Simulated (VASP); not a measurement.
# MoS₂: forms and broadenings of the independent-particle spectrum

MoS₂, R3m (no. 160), 3 atoms in the cell. PBE, independent-particle dielectric function; PAW potentials Mo_sv, S (PBE set).

## Input

INCAR.step1:
```
EDIFF    = 1E-8           # SCF threshold, eV
ENCUT    = 300            # plane-wave cutoff, eV
ISMEAR   = 0              # smearing method
KPAR     = 4            
LASPH    = True           # aspherical terms in the spheres
LCHARG   = False          # write CHGCAR
LEPSILON = True           # dielectric tensor by DFPT
LWAVE    = False          # write WAVECAR
PREC     = Accurate       # precision mode
SIGMA    = 0.02           # smearing width, eV
```

INCAR.step2, as INCAR.step1 but for:
```
- LEPSILON = True
- LWAVE = False
+ LWAVE = True
+ NBANDS = 53
```

INCAR.step3, as INCAR.step2 but for:
```
- EDIFF = 1E-8
- LWAVE = True
+ ALGO = None
+ CSHIFT = 0.1
+ EDIFF = 1E-7
+ ISTART = 1
+ LOPTICS = True
+ LWAVE = False
+ NEDOS = 2000
+ NELM = 1
```

INCAR.step4, as INCAR.step3 but for:
```
+ LNABLA = True
```

INCAR.step5, as INCAR.step4 but for:
```
- LNABLA = True
+ IPEAD = 1
+ LPEAD = True
```

INCAR.step6, as INCAR.step5 but for:
```
- IPEAD = 1
+ IPEAD = 3
```

INCAR.step7 changes the same tag again: IPEAD = 4.

INCAR.step8, as INCAR.step7 but for:
```
- CSHIFT = 0.1
- IPEAD = 4
- LPEAD = True
+ CSHIFT = 0.2
```

INCAR.step9, as INCAR.step8 but for:
```
- CSHIFT = 0.2
+ CSHIFT = 0.03
```

INCAR.step10 changes the same tag again: CSHIFT = 0.3.

INCAR.step11, as INCAR.step10 but for:
```
- CSHIFT = 0.3
- ISMEAR = 0
+ CSHIFT = 0.1
+ ISMEAR = -5
```

INCAR.step12, as INCAR.step11 but for:
```
- ISMEAR = -5
- SIGMA = 0.02
+ ISMEAR = 0
+ SIGMA = 0.2
```

INCAR.step13, as INCAR.step12 but for:
```
- SIGMA = 0.2
+ OMEGAMAX = 12
+ SIGMA = 0.02
```

INCAR.step14, as INCAR.step13 but for:
```
- OMEGAMAX = 12
+ OMEGAMAX = 60
```

KPOINTS:
```
k-points
0
Gamma
  8 8 8
```

POSCAR:
```
MoS2
1.0
    1.5800000000      0.9122134253      6.1500000000
   -1.5800000000      0.9122134253      6.1500000000
    0.0000000000     -1.8244268506      6.1500000000
Mo S
1 2
Direct
    0.0000000000      0.0000000000      0.0000000000
    0.4170000000      0.4170000000      0.4170000000
    0.2500000000      0.2500000000      0.2500000000
```

Commands (each step's output is kept before the next begins):
```
cat potpaw_PBE.64/Mo_sv/POTCAR potpaw_PBE.64/S/POTCAR > POTCAR
cp INCAR.step1 INCAR
mpirun -np 4 vasp_std > vasp.out
rm WAVECAR CHG
cp INCAR.step2 INCAR
mpirun -np 4 vasp_std > vasp.out
cp INCAR.step3 INCAR
mpirun -np 4 vasp_std > vasp.out
cp INCAR.step4 INCAR
mpirun -np 4 vasp_std > vasp.out
cp INCAR.step5 INCAR
mpirun -np 4 vasp_std > vasp.out
cp INCAR.step6 INCAR
mpirun -np 4 vasp_std > vasp.out
cp INCAR.step7 INCAR
mpirun -np 4 vasp_std > vasp.out
cp INCAR.step8 INCAR
mpirun -np 4 vasp_std > vasp.out
cp INCAR.step9 INCAR
mpirun -np 4 vasp_std > vasp.out
cp INCAR.step10 INCAR
mpirun -np 4 vasp_std > vasp.out
cp INCAR.step11 INCAR
mpirun -np 4 vasp_std > vasp.out
cp INCAR.step12 INCAR
mpirun -np 4 vasp_std > vasp.out
cp INCAR.step13 INCAR
mpirun -np 4 vasp_std > vasp.out
cp INCAR.step14 INCAR
mpirun -np 4 vasp_std > vasp.out
```

## Result

- Direct gap on the mesh (eV): 2.03
- Gap on the mesh (eV): 1.04
- Bands: 53

One ground state, settings moved in the last step alone:

| Settings | ε at zero frequency | Mean energy of the absorption, weighted by Im ε (eV) | Time (s) |
|---|---|---|---|
| longitudinal form, CSHIFT 0.1 | 13.85 | 5.68 | 6 |
| transversal form (LNABLA) | 14.71 | 5.78 | 5 |
| finite differences (LPEAD), order 1 | 13.55 | 5.77 | 11 |
| finite differences (LPEAD), order 3 | 13.95 | 5.69 | 21 |
| finite differences (LPEAD), order 4 | 13.97 | 5.68 | 24 |
| CSHIFT 0.2 | 13.82 | 5.69 | 5 |
| CSHIFT 0.3 | 13.77 | 5.71 | 6 |
| tetrahedron method | 13.67 | 5.71 | 5 |
| SIGMA 0.2 | 13.88 | 5.68 | 6 |
| OMEGAMAX 12, which cuts the spectrum short | 13.19 | 5.64 | 5 |
| OMEGAMAX 60 | 13.85 | 5.68 | 6 |

The mean energy covers the spectrum up to 12 eV.

On the same mesh, density-functional perturbation theory with local fields gives ε = 12.25.

Limits: The 8×8×8 mesh is coarse for a spectrum: peaks stand apart that a denser mesh merges; ε and the spectrum are means over the tensor's diagonal, which can differ by direction here.

VASP 6.6.1 took 456 s on 4 cores (Intel Xeon Platinum 8259CL @ 2.50GHz (Skylake/Cascade Lake)), a shared host.
